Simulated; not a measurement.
# CdCl2: the cell at several levels of theory, part 2 of 3

Plane waves. Earlier steps stand in the parts before.

### Step 3. Relaxation with r2SCAN+rVV10

Start: the result of step 2.

File input.yaml:

```yaml
crystal:
  lattice:
    - [1.9280598899, 1.1131658964, 5.8593827299]
    - [-1.9280598899, 1.1131658964, 5.8593827299]
    - [0.0, -2.2263317929, 5.8593827299]
  atoms:
    - { symbol: Cd, position: [0.0, 0.0, 0.0] }
    - { symbol: Cl, position: [0.2513097432, 0.2513097432, 0.2513097432] }
    - { symbol: Cl, position: [0.7486902568, 0.7486902568, 0.7486902568] }
kpoints:
  mp_grid: { grid: [8, 8, 8] }
hamiltonian:
  xc: r2scan
  dispersion: rvv10
scf:
  occupations: { method: fermi_dirac, width: 0.02 }
relax:
  f_tol: 0.005
  cell: {}
```

Run with:

```console
dft run input.yaml --threads 2 --pin off --max-ram 2211MiB --backend cpu --events-out ev --progress --plain --runs-dir out
```

Standard output:

```text
Warning: RAYON_NUM_THREADS=2 ignored (pool sized by the plan → 2); use --threads N
basis.fft_grid_basis auto: the FFT boxes are laid along the combinations [[1, 0, -1], [0, 1, -1], [0, 0, 1]] of the cell's own vectors, 3.856, 3.856 and 6.268 Å long. The dense box has 32×32×54 points. Along the cell's own vectors, as sized, it would have 54×54×54, 2.85 times as many. Of the 12 symmetry operations that the crystal satisfies within crystal.symmetry.tolerance (time reversal apart; of a slab, those that keep its plane) the dense box along the cell's own vectors carries 12, and the one as laid loses 8 of those. basis.fft_grid_basis: typed keeps the cell's own vectors: state it where this run's energies or levels are differenced outside the engine with another run's, or held beside a run that keeps those vectors.
Engine: dft, x86_64-unknown-linux-gnu
Pseudopotentials: kind: paw
Pseudopotential: Cd, paw, valence charge 20, recommended cutoff 500 eV (meta_gga), Cd.paw
Pseudopotential: Cl, paw, valence charge 7, recommended cutoff 500 eV (meta_gga), Cl.paw
Functional definition: r2SCAN+rVV10
  parameter k0 = 0.174
  parameter k1 = 0.065
  parameter a1 = 4.9479
  exchange = r2scan_x(k0 = k0, k1 = k1, a1 = a1)
  correlation = r2scan_c + rvv10(11.95, 0.0093)
Crystal: 3 atoms, lattice volume = 75.454 Å³
Basis set: ecut = 500 eV, 1881 PW (Γ), FFT grids on a1−a3, a2−a3, a3, exchange–correlation on 128×128×216 points (64 copies of the dense FFT grid, shifted against one another)
Bands: 21, of which v1, the nominal top of the filled ones, is band 17 counted from 1 (16 counted from 0)
Symmetry: 12 space group operations
Space group: R-3m (ITA 166), of the structure as read, at distance tolerance 4.2e-5 Å
k-points: 65 of 512
Non-local potential: Cd, projectors of the file, l = 0: 3, l = 1: 2, l = 2: 2, l = 3: 1
Non-local potential: Cl, projectors of the file, l = 0: 2, l = 1: 2, l = 2: 2
PAW form: soft (Blöchl's): semilocal exchange-correlation on the pseudo side does not see the compensation charge
rVV10 density: all electrons in the spheres
PAW frozen core: Cd, regenerated for the run's functional (the file was generated under x = pbe(κ = 0.804, μ = 0.2195149727645171), c = pbe(β = 0.06672455060314922))
PAW frozen core: Cl, regenerated for the run's functional (the file was generated under x = pbe(κ = 0.804, μ = 0.2195149727645171), c = pbe(β = 0.06672455060314922))
PAW one-centre angular grid: Cd, 590 points (default); XC on 160 Gauss nodes
PAW one-centre angular grid: Cl, 302 points (default); XC on 160 Gauss nodes
Initial density: superposition of atomic densities (neutral atoms: chi_scale 0, normalization atom), corrected by the library's trained network
Initial wavefunctions: pseudopotential atomic-orbital guess
Functional: x = r2scan, c = r2scan + rvv10(b = 11.95, C = 0.0093); τ floored in thin density (d = 2e-4 eV/Å³)
SCF iter   1: F=—  HF=-10436.202434 eV  |F-HF|=—  |Δ(HF+E_count)|=         —  Δρ=5.83e-3  dr2=1.61e-2  dr2_τ=2.20e-2  ethr=1.77e-3  ⟨swp⟩=6.2  Hψ=6504  notcnv=0
preconditioner: auto → Resta (q_TF=auto, 2.389 Å⁻¹)  ε∞=3.6  [insulator: Δε(μ)=4.004 eV  Ē_g=13.471 eV  σ=0.020 eV  W_gap=1.00  n_scr=22 (ndim 8)  ℏωp=21.8 eV  f_vac=0.133  D(μ)=0.00/eV (n_scr^D=0)  ε∞_Penn≈3.6]
SCF iter   2: F=—  HF=-10436.214536 eV  |F-HF|=—  |Δ(HF+E_count)|=   1.21e-2  Δρ=3.29e-3  dr2=5.21e-3  dr2_τ=5.04e-4  ethr=4.73e-5  ⟨swp⟩=2.1  Hψ=2565  notcnv=0
SCF iter   3: F=—  HF=-10436.214814 eV  |F-HF|=—  |Δ(HF+E_count)|=   2.78e-4  Δρ=3.80e-4  dr2=1.42e-4  dr2_τ=2.95e-5  ethr=1.53e-5  ⟨swp⟩=2.1  Hψ=2014  notcnv=0
SCF iter   4: F=—  HF=-10436.214854 eV  |F-HF|=—  |Δ(HF+E_count)|=   3.97e-5  Δρ=1.11e-4  dr2=1.23e-5  dr2_τ=4.28e-7  ethr=4.18e-7  ⟨swp⟩=2.0  Hψ=1770  notcnv=0
SCF iter   5: F=—  HF=-10436.214862 eV  |F-HF|=—  |Δ(HF+E_count)|=   7.54e-6  Δρ=1.84e-5  dr2=3.96e-7  dr2_τ=3.46e-8  ethr=3.62e-8  ⟨swp⟩=2.7  Hψ=2127  notcnv=0
SCF iter   6: F=-10436.214862 eV  HF=-10436.214862 eV  |F-HF|=1.70e-8  |Δ(HF+E_count)|=   2.45e-7  Δρ=6.31e-6  dr2=3.54e-8  dr2_τ=3.32e-9  ethr=2.94e-10  ⟨swp⟩=4.2  Hψ=4690  notcnv=0
SCF 1 converged in 6 iterations: F = -10436.214862 eV  dr2 = 3.54e-8
relax step   1: F+E_penalty+E_count = -10436.21486178 eV  Δ(F+E_penalty+E_count) = +0.000e0 eV  max|allowed force component| = 1.038e-1 eV/Å  Δτ_max = 0.0000 Å  P = -0.908 GPa  Ω = 75.454 Å³  (6 SCF iters, dr2 threshold 1.00e-7 eV, accepted)
Crystal: 3 atoms, lattice volume = 74.106 Å³
Basis set: ecut = 500 eV, 1845 PW (Γ), FFT grids on a1−a3, a2−a3, a3, exchange–correlation on 128×128×216 points (64 copies of the dense FFT grid, shifted against one another)
rVV10 density: all electrons in the spheres
Initial density: handed on by an earlier stage of this run
Initial wavefunctions: those handed on with the density
iter 1 solved again at ethr=5.48e-6 eV; its pass at ethr=3.10e-3 eV (dr2=1.86e-3 eV) is discarded
SCF iter   1: F=—  HF=-10436.207988 eV  |F-HF|=—  |Δ(HF+E_count)|=         —  Δρ=1.00e-3  dr2=1.79e-3  dr2_τ=1.22e-2  ethr=5.48e-6  ⟨swp⟩=2.0  Hψ=7460  notcnv=0
automatic band count: iteration 1 solves 20 bands in place of 21: the levels show a gap, and the empty bands left out lie too high to hold charge; the band table lists the bands solved (type scf.n_extra_bands for more)
preconditioner: auto → Resta (q_TF=auto, 2.396 Å⁻¹)  ε∞=3.9  [insulator: Δε(μ)=4.125 eV  Ē_g=12.979 eV  σ=0.020 eV  W_gap=1.00  n_scr=22 (ndim 8)  ℏωp=22.0 eV  f_vac=0.125  D(μ)=0.00/eV (n_scr^D=0)  ε∞_Penn≈3.9]
SCF iter   2: F=—  HF=-10436.217941 eV  |F-HF|=—  |Δ(HF+E_count)|=   9.95e-3  Δρ=5.02e-4  dr2=2.87e-4  dr2_τ=2.23e-5  ethr=5.25e-6  ⟨swp⟩=2.9  Hψ=2634  notcnv=0
SCF iter   3: F=—  HF=-10436.217879 eV  |F-HF|=—  |Δ(HF+E_count)|=   6.28e-5  Δρ=2.62e-4  dr2=4.02e-5  dr2_τ=3.94e-6  ethr=8.44e-7  ⟨swp⟩=2.0  Hψ=1995  notcnv=0
SCF iter   4: F=—  HF=-10436.217872 eV  |F-HF|=—  |Δ(HF+E_count)|=   6.64e-6  Δρ=6.20e-5  dr2=5.14e-6  dr2_τ=5.15e-7  ethr=1.18e-7  ⟨swp⟩=2.0  Hψ=2380  notcnv=0
SCF iter   5: F=—  HF=-10436.217872 eV  |F-HF|=—  |Δ(HF+E_count)|=   1.88e-7  Δρ=2.89e-5  dr2=5.02e-7  dr2_τ=2.64e-8  ethr=1.51e-8  ⟨swp⟩=2.1  Hψ=1993  notcnv=0
SCF iter   6: F=-10436.217872 eV  HF=-10436.217872 eV  |F-HF|=6.15e-9  |Δ(HF+E_count)|=   2.11e-7  Δρ=4.50e-6  dr2=1.13e-8  dr2_τ=8.17e-10  ethr=8.82e-10  ⟨swp⟩=4.0  Hψ=4615  notcnv=0
SCF 2 converged in 6 iterations: F = -10436.217872 eV  dr2 = 1.13e-8
relax step   2: F+E_penalty+E_count = -10436.21787235 eV  Δ(F+E_penalty+E_count) = -3.011e-3 eV  max|allowed force component| = 8.488e-2 eV/Å  Δτ_max = 0.0100 Å  P = +0.356 GPa  Ω = 74.106 Å³  energy of the carried Pulay correction = +3.227e-4 eV  (6 SCF iters, dr2 threshold 3.00e-7 eV, accepted)
Crystal: 3 atoms, lattice volume = 73.778 Å³
rVV10 density: all electrons in the spheres
iter 1 solved again at ethr=4.59e-6 eV; its pass at ethr=3.10e-3 eV (dr2=1.56e-3 eV) is discarded
SCF iter   1: F=—  HF=-10436.219499 eV  |F-HF|=—  |Δ(HF+E_count)|=         —  Δρ=1.01e-3  dr2=1.41e-3  dr2_τ=8.14e-3  ethr=4.59e-6  ⟨swp⟩=2.9  Hψ=7387  notcnv=0
automatic band count: iteration 1 solves 20 bands in place of 21: the levels show a gap, and the empty bands left out lie too high to hold charge; the band table lists the bands solved (type scf.n_extra_bands for more)
preconditioner: auto → Resta (q_TF=auto, 2.398 Å⁻¹)  ε∞=3.9  [insulator: Δε(μ)=4.090 eV  Ē_g=12.937 eV  σ=0.020 eV  W_gap=1.00  n_scr=22 (ndim 8)  ℏωp=22.0 eV  f_vac=0.119  D(μ)=0.00/eV (n_scr^D=0)  ε∞_Penn≈3.9]
SCF iter   2: F=—  HF=-10436.218847 eV  |F-HF|=—  |Δ(HF+E_count)|=   6.52e-4  Δρ=3.97e-4  dr2=1.42e-4  dr2_τ=7.55e-6  ethr=4.14e-6  ⟨swp⟩=2.0  Hψ=2343  notcnv=0
SCF iter   3: F=—  HF=-10436.218862 eV  |F-HF|=—  |Δ(HF+E_count)|=   1.50e-5  Δρ=1.34e-4  dr2=1.31e-5  dr2_τ=4.49e-7  ethr=4.18e-7  ⟨swp⟩=2.0  Hψ=1684  notcnv=0
SCF iter   4: F=—  HF=-10436.218864 eV  |F-HF|=—  |Δ(HF+E_count)|=   2.26e-6  Δρ=4.18e-5  dr2=1.32e-6  dr2_τ=1.30e-7  ethr=3.84e-8  ⟨swp⟩=2.0  Hψ=2145  notcnv=0
SCF iter   5: F=-10436.218864 eV  HF=-10436.218864 eV  |F-HF|=1.13e-7  |Δ(HF+E_count)|=   3.55e-7  Δρ=1.39e-5  dr2=1.13e-7  dr2_τ=5.78e-9  ethr=8.82e-10  ⟨swp⟩=4.6  Hψ=4656  notcnv=0
SCF 3 converged in 5 iterations: F = -10436.218864 eV  dr2 = 1.13e-7
relax step   3: F+E_penalty+E_count = -10436.21886429 eV  Δ(F+E_penalty+E_count) = -9.919e-4 eV  max|allowed force component| = 1.790e-2 eV/Å  Δτ_max = 0.0192 Å  P = +0.026 GPa  Ω = 73.778 Å³  energy of the carried Pulay correction = +4.024e-4 eV  (5 SCF iters, dr2 threshold 3.00e-7 eV, accepted)
Crystal: 3 atoms, lattice volume = 74.065 Å³
rVV10 density: all electrons in the spheres
iter 1 solved again at ethr=1.11e-6 eV; its pass at ethr=3.10e-3 eV (dr2=3.76e-4 eV) is discarded
SCF iter   1: F=—  HF=-10436.218325 eV  |F-HF|=—  |Δ(HF+E_count)|=         —  Δρ=4.23e-4  dr2=3.28e-4  dr2_τ=1.18e-3  ethr=1.11e-6  ⟨swp⟩=2.0  Hψ=7266  notcnv=0
automatic band count: iteration 1 solves 20 bands in place of 21: the levels show a gap, and the empty bands left out lie too high to hold charge; the band table lists the bands solved (type scf.n_extra_bands for more)
preconditioner: auto → Resta (q_TF=auto, 2.396 Å⁻¹)  ε∞=3.9  [insulator: Δε(μ)=4.116 eV  Ē_g=12.922 eV  σ=0.020 eV  W_gap=1.00  n_scr=22 (ndim 8)  ℏωp=22.0 eV  f_vac=0.122  D(μ)=0.00/eV (n_scr^D=0)  ε∞_Penn≈3.9]
SCF iter   2: F=—  HF=-10436.218936 eV  |F-HF|=—  |Δ(HF+E_count)|=   6.11e-4  Δρ=1.67e-4  dr2=3.40e-5  dr2_τ=1.87e-6  ethr=9.64e-7  ⟨swp⟩=2.0  Hψ=2340  notcnv=0
SCF iter   3: F=—  HF=-10436.218931 eV  |F-HF|=—  |Δ(HF+E_count)|=   5.76e-6  Δρ=7.13e-5  dr2=3.42e-6  dr2_τ=2.09e-7  ethr=9.99e-8  ⟨swp⟩=2.2  Hψ=1927  notcnv=0
SCF iter   4: F=—  HF=-10436.218925 eV  |F-HF|=—  |Δ(HF+E_count)|=   5.86e-6  Δρ=1.85e-5  dr2=4.10e-7  dr2_τ=3.45e-8  ethr=1.01e-8  ⟨swp⟩=2.9  Hψ=2353  notcnv=0
SCF iter   5: F=—  HF=-10436.218925 eV  |F-HF|=—  |Δ(HF+E_count)|=   3.01e-8  Δρ=6.82e-6  dr2=3.52e-8  dr2_τ=1.91e-9  ethr=1.21e-9  ⟨swp⟩=2.0  Hψ=2015  notcnv=0
SCF iter   6: F=-10436.218925 eV  HF=-10436.218925 eV  |F-HF|=9.73e-10  |Δ(HF+E_count)|=   2.66e-8  Δρ=1.63e-6  dr2=2.19e-9  dr2_τ=1.96e-10  ethr=5.89e-11  ⟨swp⟩=4.0  Hψ=4597  notcnv=0
SCF 4 converged in 6 iterations: F = -10436.218925 eV  dr2 = 2.19e-9
relax step   4: F+E_penalty+E_count = -10436.21892486 eV  Δ(F+E_penalty+E_count) = -6.057e-5 eV  max|allowed force component| = 4.617e-4 eV/Å  Δτ_max = 0.0062 Å  P = -0.007 GPa  Ω = 74.065 Å³  energy of the carried Pulay correction = +3.328e-4 eV  (6 SCF iters, dr2 threshold 2.00e-8 eV, accepted)
rVV10 density: all electrons in the spheres
Initial wavefunctions: pseudopotential atomic-orbital guess (no wavefunctions were taken with the density)
iter 1 solved again at ethr=2.90e-7 eV; its pass at ethr=3.10e-3 eV (dr2=9.86e-5 eV) is discarded
SCF iter   1: F=—  HF=-10436.218608 eV  |F-HF|=—  |Δ(HF+E_count)|=         —  Δρ=3.02e-5  dr2=8.31e-8  dr2_τ=8.36e-7  ethr=2.90e-7  ⟨swp⟩=3.0  Hψ=10190  notcnv=0
eigensolver tolerance schedule: the retry pair's looser diagonalisation over-reported the residual by 1185.99 of it (diagonalisation noise at 0.12 of the residual, at the tolerance the schedule requests for it); recorded, not acted on — ethr = c·dr2/N_el stays at c = 1.0e-1
preconditioner: auto → Resta (q_TF=auto, 2.396 Å⁻¹)  ε∞=3.6  [insulator: Δε(μ)=4.109 eV  Ē_g=13.544 eV  σ=0.020 eV  W_gap=1.00  n_scr=22 (ndim 8)  ℏωp=22.0 eV  f_vac=0.122  D(μ)=0.00/eV (n_scr^D=0)  ε∞_Penn≈3.6]
SCF iter   2: F=—  HF=-10436.218604 eV  |F-HF|=—  |Δ(HF+E_count)|=   4.29e-6  Δρ=1.58e-5  dr2=2.32e-8  dr2_τ=3.15e-8  ethr=2.44e-10  ⟨swp⟩=2.0  Hψ=2210  notcnv=0
SCF iter   3: F=—  HF=-10436.218604 eV  |F-HF|=—  |Δ(HF+E_count)|=   6.17e-8  Δρ=1.83e-6  dr2=7.43e-10  dr2_τ=5.33e-10  ethr=6.83e-11  ⟨swp⟩=2.0  Hψ=2212  notcnv=0
SCF iter   4: F=—  HF=-10436.218604 eV  |F-HF|=—  |Δ(HF+E_count)|=  7.24e-10  Δρ=3.19e-7  dr2=6.54e-11  dr2_τ=7.43e-12  ethr=2.18e-12  ⟨swp⟩=2.0  Hψ=2398  notcnv=0
SCF iter   5: F=-10436.218604 eV  HF=-10436.218604 eV  |F-HF|=5.46e-12  |Δ(HF+E_count)|=  4.37e-11  Δρ=9.70e-8  dr2=7.17e-12  dr2_τ=1.22e-12  ethr=1.00e-12  ⟨swp⟩=6.0  Hψ=6158  notcnv=0
SCF 5 converged in 5 iterations: F = -10436.218604 eV  dr2 = 7.17e-12
relax step   5: F+E_penalty+E_count = -10436.21860418 eV  Δ(F+E_penalty+E_count) = +3.207e-4 eV  max|allowed force component| = 4.784e-4 eV/Å  Δτ_max = 0.0000 Å  P = -0.011 GPa  Ω = 74.065 Å³  stress off target by 3.05e-2 GPa  SCF on the basis re-selected at this cell (its energy is not comparable with the rows above)  (5 SCF iters)
basis re-selected at this cell: Δ(F+E_penalty+E_count) = +3.207e-4 eV, ΔP = -0.004 GPa vs the last step (what re-selecting the basis moved, of the pressure what is left beyond the Pulay correction that the steps carried, after the strain that the cell walked since its last selection, with what the two solves' SCF thresholds leave and, on support functions, any second-order correction that the steps lacked; it is no measure of the basis error at this ecutwfc). This SCF's stress stands 3.05e-2 GPa from its target on what of the cell is left free (relax.cell.stress_tol is 5.00e-2 GPa) and its largest allowed force component is 4.78e-4 eV/Å (relax.f_tol is 5.00e-3 eV/Å): within both
SCF converged after 5 iterations
Free energy (F): -10436.218604 eV
Harris-Foulkes:  -10436.218604 eV  (|F-HF|=5.46e-12)
Internal energy: -10436.218604 eV  (E = F + TS)
E sigma→0 (E₀):  -10436.218604 eV
Fermi energy:    5.695020 eV
--- Per-component energies (eV) ---
  E_band       = -598.366377
  E_kinetic    = 826.401197
  E_local      = -5001.567664  (includes V_loc(G=0)·N_el)
  E_nonlocal   = 93.369718
  E_hartree    = 2260.013961
  E_xc         = -372.590838
  E_vxc        = -512.630569  (∫ρ·V_xc dr)
  E_paw        = -5441.072628  (= ΣΔE_a)
  E_vpaw       = -554.903644  (= ΣTr[D̂ρ^β])
  E_aug_tail   = 0.000058  (compensation charges beyond the density's cutoff)
  E_vtau       = 30.936613  (kinetic-family band-sum trace: ∫τ·v_τ [+ j·A + Jᵃ·Aᵃ] dr)
  E_ewald      = -2799.934825
  E_core_change = -0.837584  (= ΣΔE_core)
  E_smearing   = -0.000000  (= −TS)
  E_closure    = -0.000000  (closes the sum)
  Σ components = -10436.218604   (vs F -10436.218604, Δ=0.00e0)
--- Forces (eV/Å), atoms counted from 1 ---
  atom   1  Cd    -0.00000000     0.00000000     0.00000000
  atom   2  Cl     0.00000000    -0.00000000     0.00047837
  atom   3  Cl    -0.00000000     0.00000000    -0.00047837
  max |Σ_I F_I| component: 6.47e-32 eV/Å
--- Stress (GPa, compression-positive) ---
       -0.001183       0.000000      -0.000000
        0.000000      -0.001183       0.000000
       -0.000000       0.000000      -0.030527
  P = ⅓ Tr σ = -0.0110 GPa (-0.110 kbar)
--- Relaxed structure (4 steps of the walk, 4 accepted, 1 SCFs on fresh bases) ---
  F+E_penalty+E_count = -10436.21860418 eV   max|allowed force component| = 4.784e-4 eV/Å   (the final SCF, on the basis selected at the relaxed cell)
  cell:  # Å, volume = 74.0648 Å³
    - [1.9160779143099091, 1.1062480995985582, 5.823645386590874]
    - [-1.9160779143099091, 1.1062480995985582, 5.823645386590874]
    - [-4.913637530751553e-34, -2.212496199246811, 5.8236453865814335]
  atoms:
    - { symbol: Cd, position: [-6.579090725797278e-20, -6.579090725797289e-20, -6.579090725838506e-20] }
    - { symbol: Cl, position: [0.2511434612438971, 0.2511434612438971, 0.2511434612438971] }
    - { symbol: Cl, position: [0.748856538756103, 0.748856538756103, 0.7488565387561028] }
```

It took 2 min on 2 threads of Intel Xeon at 2.50GHz (Skylake/Cascade Lake), shared host; peak memory 0.71 GiB.

The path of the relaxation:

```
step  energy change (meV/atom)  largest force (eV/Å)  pressure (GPa)  volume (Å³/atom)
   1                       0.0                0.1038           -0.91            25.151
   2                      -1.0                0.0849            0.36            24.702
   3                      -1.3                0.0179            0.03            24.593
   4                      -1.4                0.0005           -0.01            24.688
   5                      -1.2                0.0005           -0.01            24.688
```

Step 5 solves the same cell on a plane-wave basis chosen anew, so the energy can jump there without a move.

The table lists every geometry solved, with passes on a fresh basis, whose energies don't compare exactly with the rows above.

```
                       before   after   change
                a (Å)   3.856   3.832  -0.62 %
                c (Å)  17.578  17.471  -0.61 %
     volume (Å³/atom)  25.151  24.688  -1.84 %
shortest distance (Å)   2.652   2.638  -0.56 %
          space group    R-3m    R-3m     same
```

[end of part 2 of 3]
